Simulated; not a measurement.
# RhN (F-43m): further runs

The runs below take RhN through single point, with r2SCAN.

Everything below comes from runs of the program. Logs are shortened: lines on timing, memory, paths and dates and some standing lists are left out, and cuts for length are marked.

## 1. The cell of the first run

Symmetry: F-43m, No. 216, cubic system. The conventional cell has a = 4.862 Å, b = 4.862 Å, c = 4.862 Å, α = 90.00°, β = 90.00°, γ = 90.00°. Rh (site symmetry -43m) is surrounded by 4 N at 2.11 Å. Around N (site symmetry -43m) lie 4 Rh at 2.11 Å.

The cell comes from a database or a generator and needn't be the stable form of this composition.

## 2. Single point, r2SCAN, collinear spin, ferrimagnetic start (another cell of the same crystal, with 4 atoms)

input.yaml

```yaml
crystal:
  lattice:
    - [0.0, 2.43105039, 2.43105039]
    - [2.43105039, 0.0, 2.43105039]
    - [4.86210078, 4.86210078, 0.0]
  atoms:
    - { symbol: Rh, position: [0.0, 0.0, 0.0], spin: 0.6 }
    - { symbol: Rh, position: [0.0, 0.0, 0.5], spin: -0.3 }
    - { symbol: "N", position: [0.25, 0.25, 0.125] }
    - { symbol: "N", position: [0.25, 0.25, 0.625] }
hamiltonian:
  xc: r2scan
  pseudopotentials: { kind: paw }
magnetization:
  spin_polarized: true
kpoints:
  mp_grid: { grid: [7, 7, 7] }
scf:
  occupations: { method: gaussian, width: 0.05 }
output:
  forces: true
  stress: true
  eigenvalues: true
  write_density: true
  write_potential: true
  elf: true
  volumetric_format: npy
```

Potentials or basis: built-in PAW.

Run with:

```console
> dft run input.yaml --threads 2 --pin off --max-ram 5632MiB --backend cpu --events-out ev --progress --plain --runs-dir out
```

Standard output:

```text
Warning: RAYON_NUM_THREADS=2 ignored (pool sized by the plan → 2); use --threads N
Engine: dft, x86_64-unknown-linux-gnu
Pseudopotentials: kind: paw
Pseudopotential: Rh, paw, valence charge 17, recommended cutoff 500 eV (meta_gga), Rh.paw
Pseudopotential: N, paw, valence charge 5, recommended cutoff 500 eV (meta_gga), N.paw
Functional definition: r2SCAN
  parameter k0 = 0.174
  parameter k1 = 0.065
  parameter a1 = 4.9479
  exchange = r2scan_x(k0 = k0, k1 = k1, a1 = a1)
  correlation = r2scan_c
Crystal: 4 atoms, lattice volume = 57.470 Å³
Basis set: ecut = 500 eV, 1443 PW (Γ), exchange–correlation on 108×108×216 points (64 copies of the dense FFT grid, shifted against one another)
Bands: 27, of which v1, the nominal top of the filled ones, is band 22 counted from 1 (21 counted from 0)
Symmetry: 6 space group operations
Space group: R3m (ITA 160), of the structure as read, at distance tolerance 3.9e-5 Å
Magnetic group: BNS 160.65 (UNI 1295), of the structure as read, at distance tolerance 3.9e-5 Å
k-points: 44 of 343 (time reversal used)
Non-local potential: Rh, projectors of the file, l = 0: 3, l = 1: 2, l = 2: 2, l = 3: 1
Non-local potential: N, projectors of the file, l = 0: 2, l = 1: 2, l = 2: 1
PAW form: soft (Blöchl's): semilocal exchange-correlation on the pseudo side does not see the compensation charge
PAW frozen core: Rh, regenerated for the run's functional (the file was generated under x = pbe(κ = 0.804, μ = 0.2195149727645171), c = pbe(β = 0.06672455060314922))
PAW frozen core: N, regenerated for the run's functional (the file was generated under x = pbe(κ = 0.804, μ = 0.2195149727645171), c = pbe(β = 0.06672455060314922))
PAW one-centre angular grid: Rh, 590 points (default); XC on 160 Gauss nodes
PAW one-centre angular grid: N, 302 points (default); XC on 160 Gauss nodes
Initial density: superposition of atomic densities (chi_scale 0.1, normalization cell, long waves kept (reshape's long-wave potential 0.00 eV rms))
Starting moments: Σ|m| = 0.9 μB on 2 of 4 sites
Initial wavefunctions: pseudopotential atomic-orbital guess
Functional: x = r2scan, c = r2scan; τ floored in thin density (d = 2e-4 eV/Å³)
SCF iter   1: F=—  HF=-13597.483726 eV  |F-HF|=—  |Δ(HF+E_count)|=         —  Δρ=4.01e-2 (↑3.97e-2 ↓4.01e-2)  dr2=3.09e0  dr2_τ=7.35e-2  dr2_m=1.27e-2  M=0.213 μB ∫|m|=0.676 μB  β_m=1.00  ethr=3.10e-3  ⟨swp⟩=5.6  Hψ=8459  notcnv=0
Mixer restart at iter 1: flushing history
preconditioner: auto → Kerker (q_TF=auto, 2.610 Å⁻¹)  [metal: Δε(μ)=0.001 eV  Ē_g=7.477 eV  σ=0.050 eV  W_gap=0.01  n_scr=22 (ndim 8)  ℏωp=25.9 eV  f_vac=0.000  D(μ)=3.69/eV (n_scr^D=36)]
spin=Collinear: Kerker preconditioning applied to the charge; magnetization (m = ρ↑ − ρ↓) channel mixes plain (no charge-response kernel on spin).
SCF iter   2: F=—  HF=-13597.341425 eV  |F-HF|=—  |Δ(HF+E_count)|=   1.42e-1  Δρ=2.62e-2 (↑2.56e-2 ↓2.62e-2)  dr2=1.01e0  dr2_τ=1.01e-2  dr2_m=1.19e-3  M=0.210 μB ∫|m|=0.634 μB  β_m=0.58  ethr=3.10e-3  ⟨swp⟩=2.0  Hψ=3463  notcnv=0  defer=60  κ⁻¹=1.0e0(r=1)
SCF iter   3: F=—  HF=-13597.297583 eV  |F-HF|=—  |Δ(HF+E_count)|=   4.38e-2  Δρ=1.33e-2 (↑1.33e-2 ↓1.29e-2)  dr2=1.40e-1  dr2_τ=3.44e-3  dr2_m=9.25e-4  M=0.204 μB ∫|m|=0.563 μB  β_m=1.00  ethr=2.30e-3  ⟨swp⟩=2.2  Hψ=3554  notcnv=0  defer=60  κ⁻¹=6.1e-2(r=2)
SCF iter   4: F=—  HF=-13597.350294 eV  |F-HF|=—  |Δ(HF+E_count)|=         —  Δρ=1.05e-2 (↑1.05e-2 ↓1.03e-2)  dr2=6.53e-2  dr2_τ=2.97e-3  dr2_m=2.05e-2  M=0.152 μB ∫|m|=0.281 μB  β_m=1.00  ethr=3.18e-4  ⟨swp⟩=2.0  Hψ=3464  notcnv=0  defer=58
Mixer restart at iter 4: flushing history
SCF iter   5: F=—  HF=-13597.361657 eV  |F-HF|=—  |Δ(HF+E_count)|=   1.14e-2  Δρ=7.38e-3 (↑7.38e-3 ↓7.11e-3)  dr2=4.10e-2  dr2_τ=1.27e-3  dr2_m=6.55e-3  M=0.114 μB ∫|m|=0.137 μB  β_m=1.00  ethr=1.48e-4  ⟨swp⟩=2.0  Hψ=2680  notcnv=0  defer=58  κ⁻¹=1.0e0(r=1)
[... 12 lines left out ...]
SCF iter  18: F=—  HF=-13597.363935 eV  |F-HF|=—  |Δ(HF+E_count)|=   1.07e-7  Δρ=1.51e-6 (↑1.51e-6 ↓1.14e-6)  dr2=1.24e-9  dr2_τ=7.56e-11  dr2_m=5.47e-10  M=-0.000 μB ∫|m|=0.000 μB  β_m=1.00  ethr=1.79e-11  ⟨swp⟩=2.7  Hψ=5605  notcnv=0  defer=58  κ⁻¹=1.2e-5(r=8)
SCF iter  19: F=—  HF=-13597.363935 eV  |F-HF|=—  |Δ(HF+E_count)|=   2.11e-9  Δρ=1.55e-6 (↑1.55e-6 ↓1.30e-6)  dr2=7.58e-10  dr2_τ=8.73e-11  dr2_m=7.71e-10  M=-0.000 μB ∫|m|=0.000 μB  β_m=1.00  ethr=2.82e-12  ⟨swp⟩=2.0  Hψ=4310  notcnv=0  defer=58  κ⁻¹=4.1e-6(r=8)
SCF iter  20: F=—  HF=-13597.363935 eV  |F-HF|=—  |Δ(HF+E_count)|=   8.96e-9  Δρ=1.02e-6 (↑1.02e-6 ↓7.74e-7)  dr2=3.69e-10  dr2_τ=3.31e-11  dr2_m=3.02e-10  M=-0.000 μB ∫|m|=0.000 μB  β_m=0.30  ethr=1.72e-12  ⟨swp⟩=2.0  Hψ=4313  notcnv=0  defer=58  κ⁻¹=1.2e-5(r=8)
SCF iter  21: F=—  HF=-13597.363935 eV  |F-HF|=—  |Δ(HF+E_count)|=  9.31e-10  Δρ=9.90e-7 (↑8.41e-7 ↓9.90e-7)  dr2=6.57e-11  dr2_τ=3.82e-11  dr2_m=4.29e-10  M=-0.000 μB ∫|m|=0.000 μB  β_m=0.30  ethr=1.00e-12  ⟨swp⟩=7.2  Hψ=13336  notcnv=0  κ⁻¹=2.7e-5(r=8)
SCF iter  22: F=—  HF=-13597.363935 eV  |F-HF|=—  |Δ(HF+E_count)|=   2.29e-9  Δρ=4.52e-7 (↑4.52e-7 ↓4.42e-7)  dr2=2.96e-11  dr2_τ=9.52e-12  dr2_m=9.78e-11  M=-0.000 μB ∫|m|=0.000 μB  β_m=0.30  ethr=1.00e-12  ⟨swp⟩=5.7  Hψ=10673  notcnv=0  κ⁻¹=1.3e-4(r=8)
SCF iter  23: F=—  HF=-13597.363935 eV  |F-HF|=—  |Δ(HF+E_count)|=  1.82e-10  Δρ=4.24e-7 (↑4.24e-7 ↓3.71e-7)  dr2=8.80e-12  dr2_τ=4.45e-12  dr2_m=8.00e-11  M=-0.000 μB ∫|m|=0.000 μB  β_m=0.86  ethr=1.00e-12  ⟨swp⟩=5.0  Hψ=9502  notcnv=0  κ⁻¹=7.4e-5(r=8)
SCF iter  24: F=-13597.363935 eV  HF=-13597.363935 eV  |F-HF|=1.51e-10  |Δ(HF+E_count)|=  2.27e-10  Δρ=3.33e-7 (↑2.47e-7 ↓3.33e-7)  dr2=1.28e-11  dr2_τ=3.39e-12  dr2_m=4.16e-11  M=-0.000 μB ∫|m|=0.000 μB  ethr=1.00e-12  ⟨swp⟩=5.1  Hψ=10460  notcnv=0
SCF 1 converged in 24 iterations: F = -13597.363935 eV  dr2 = 1.28e-11
WARN: the starting moments were not kept: the SCF closed with an absolute magnetisation of 1.1e-5 μB, where they sum to 0.9 μB in size (2 sites). That is at most 0.1 of that sum. Measured as dr2_m measures the in/out step, that magnetisation stands 2.8e-11 eV from none, at or under the dr2_threshold of 1.0e-7 eV: it is no larger than a step whose dr2_m would equal this threshold. The system may hold no moment; this SCF shows only that its start led to no more than that. To try another start: raise the starting moments (crystal.atoms[].spin, magnetization.per_species, magnetization.initial_magnetization, or on a non-collinear deck that types none of these the spinor_matrix: blocks that start its atoms; where the total moment is fixed, keep their sum and leave initial_magnetization as it is; typed ones take the place of any that the run laid by itself, positive ones on a crystal's lanthanoids without a Hubbard term where scf.initial_density.shell_occupations: [] is typed) or, if the notice of its spin-set hold's release reads "site moments contracting" or "site moments show no strong build", lengthen the hold (scf.mixing.spin_hold: { on: { confirm: 4 } }). Each may lead to a state that holds a moment. A second SCF, from the converged charge density, with the starting moments and any scf.initial_density.shell_occupations laid on it anew, would have followed, and was not run: the deck does not ask for one (magnetization.retry_lost_moments is false, the default). To let it run, set magnetization.retry_lost_moments: true and run the deck again, where that key's refused combinations let it; where memory then withholds it, that run's warning says so.
SCF converged after 24 iterations
Magnetization: -0.0000 μB (22.0000 up, 22.0000 down)
Absolute magnetization: 0.0000 μB (∫|ρ↑−ρ↓|, with the PAW one-centre terms)
Spin contamination: 0.0000 ħ² per cell (⟨S²⟩ above its minimum at these occupations)
Per-site moments (μB) at R_I (Å): [(-2.1342770348956056e-6, 0.8684574506932776), (1.192960054200444e-6, 0.8684574506932776), (-2.911300225717907e-6, 0.8684574506932776), (-2.655756123140394e-6, 0.8684574506932776)]
Free energy (F): -13597.363935 eV
Harris-Foulkes:  -13597.363935 eV  (|F-HF|=1.51e-10)
Internal energy: -13597.358465 eV  (E = F + TS)
E sigma→0 (E₀):  -13597.361200 eV
Entropy (-TS):   -0.005470 eV (-1.367 meV/atom)
Fermi energy:    11.974941 eV
--- Per-component energies (eV) ---
  E_band       = -529.194467
  E_kinetic    = 1383.288439
  E_local      = -4819.848292  (includes V_loc(G=0)·N_el)
  E_nonlocal   = 804.281638
  E_hartree    = 1710.456831
  E_xc         = -542.841255
  E_vxc        = -782.688309  (∫ρ·V_xc dr)
  E_paw        = -7464.472543  (= ΣΔE_a)
  E_vpaw       = -586.617020  (= ΣTr[D̂ρ^β])
  E_aug_tail   = 0.001209  (compensation charges beyond the density's cutoff)
  E_vtau       = 51.474295  (kinetic-family band-sum trace: ∫τ·v_τ [+ j·A + Jᵃ·Aᵃ] dr)
  E_ewald      = -4667.425444
  E_core_change = -0.799048  (= ΣΔE_core)
  E_smearing   = -0.005470  (= −TS)
  E_closure    = -0.000000  (closes the sum)
  Σ components = -13597.363935   (vs F -13597.363935, Δ=0.00e0)
--- Forces (eV/Å), atoms counted from 1 ---
  atom   1  Rh     0.02926443     0.02926443    -0.02926443
  atom   2  Rh     0.02926584     0.02926584    -0.02926584
  atom   3  N     -0.02926612    -0.02926612     0.02926612
  atom   4  N     -0.02926418    -0.02926418     0.02926418
  max |Σ_I F_I| component: 2.14e-8 eV/Å
--- Stress (GPa, compression-positive) ---
      -28.694635      -0.136625       0.136625
       -0.136625     -28.694635       0.136625
        0.136625       0.136625     -28.694635
  P = ⅓ Tr σ = -28.6946 GPa (-286.946 kbar)
--- Band table (eV; the first three rows and the last of 88) ---
  k-point 0 ↑: bands = ["-69.3864", "-69.3824", "-36.5014", "-36.4447", "-36.4447", "-36.4415", "-36.4353", "-36.4353", "-4.4038", "-3.7592", "5.9683", "5.9703", "5.9703", "6.4637", "6.4637", "6.4823", "9.6638", "9.6638", "9.9836", "9.9836", "10.4695", "13.4137", "13.4453", "13.4453", "14.7990", "14.8005", "14.8005"]
  k-point 1 ↑: bands = ["-69.3862", "-69.3826", "-36.4985", "-36.4445", "-36.4442", "-36.4442", "-36.4358", "-36.4358", "-4.3707", "-3.7894", "5.9383", "6.0009", "6.0009", "6.3679", "6.4480", "6.4480", "9.6509", "9.6509", "9.9245", "9.9245", "10.7435", "13.5427", "13.5523", "13.5523", "14.7079", "14.7618", "14.7618"]
  k-point 2 ↑: bands = ["-69.3857", "-69.3831", "-36.4902", "-36.4528", "-36.4429", "-36.4429", "-36.4371", "-36.4371", "-4.2781", "-3.8750", "5.8798", "6.0845", "6.0845", "6.1343", "6.3981", "6.3981", "9.6262", "9.6262", "9.7946", "9.7946", "11.4291", "13.6142", "13.8196", "13.8196", "14.6407", "14.6407", "14.7325"]
  k-point 43 ↓: bands = ["-69.3818", "-69.3811", "-36.4841", "-36.4815", "-36.4713", "-36.4686", "-36.4600", "-36.4510", "-3.6818", "-3.5744", "6.0788", "6.2411", "6.8055", "6.8377", "7.0262", "7.6555", "9.3680", "9.5975", "9.6470", "9.8786", "10.6974", "11.4213", "11.4900", "11.8121", "12.8707", "13.4557", "19.5265"]
```

It took 87 s on 2 threads of Intel Xeon Platinum 8259CL at 2.50GHz (Skylake/Cascade Lake), shared host; peak memory 0.74 GiB.

Results:

| Item | Value |
| --- | --- |
| Free energy | -13597.3639 eV |
| Pressure | -28.7 GPa |
| Band gap on the k mesh | none (metal or under the smearing width) |
| Net moment | 0.00 μB per cell |
| Absolute moment | 0.00 μB per cell |

Caveat: the magnetic or orbital state may not be the lowest; the pressure on the cell as given is tens of GPa; the PAW data sets come from PBE, with cores solved anew for the run's functional, which leaves a small shift of forces and pressure; the starting moments weren't kept.

## 3. Single point, r2SCAN, collinear spin, antiferromagnetic start (another cell of the same crystal, with 4 atoms)

Changes to input.yaml since step 2:

```diff
@@ -7,3 +7,3 @@
     - { symbol: Rh, position: [0.0, 0.0, 0.0], spin: 0.6 }
-    - { symbol: Rh, position: [0.0, 0.0, 0.5], spin: -0.3 }
+    - { symbol: Rh, position: [0.0, 0.0, 0.5], spin: -0.6 }
     - { symbol: "N", position: [0.25, 0.25, 0.125] }
@@ -23,5 +23 @@
   eigenvalues: true
-  write_density: true
-  write_potential: true
-  elf: true
-  volumetric_format: npy
```

Potentials or basis: built-in PAW.

Run with:

```console
> dft run input.yaml --threads 2 --pin off --max-ram 5632MiB --backend cpu --events-out ev --progress --plain --runs-dir out
```

Run time: 37 s. Hardware: 2 threads of Intel Xeon Platinum 8259CL at 2.50GHz (Skylake/Cascade Lake), shared host; peak memory 0.69 GiB.

It converged, with:

```
Free energy            : -13597.3639 eV
Pressure               : -28.7 GPa
Band gap on the k mesh : none (metal or under the smearing width)
Net moment             : 0.00 μB per cell
Absolute moment        : 0.00 μB per cell
```

Stress tensor (GPa, compression positive):
```
-28.69  -0.14   0.14
 -0.14 -28.69   0.14
  0.14   0.14 -28.69
```

Levels at points of the mesh, in eV from the Fermi level:
Spin up:
| k point | band 20 | band 21 | band 22 | band 23 | band 24 | band 25 |
| --- | --- | --- | --- | --- | --- | --- |
| (0.00, 0.00, 0.00) | -1.99 | -1.51 | 1.44 | 1.47 | 1.47 | 2.82 |
Spin down:
| k point | band 19 | band 20 | band 21 | band 22 | band 23 | band 24 | band 25 | band 26 |
| --- | --- | --- | --- | --- | --- | --- | --- | --- |
| (0.00, 0.00, 0.00) | -1.99 | -1.99 | -1.51 | 1.44 | 1.47 | 1.47 | 2.82 | 2.83 |

Caveat: the magnetic or orbital state may not be the lowest; the pressure on the cell as given is tens of GPa; the PAW data sets come from PBE, with cores solved anew for the run's functional, which leaves a small shift of forces and pressure; the starting moments weren't kept.
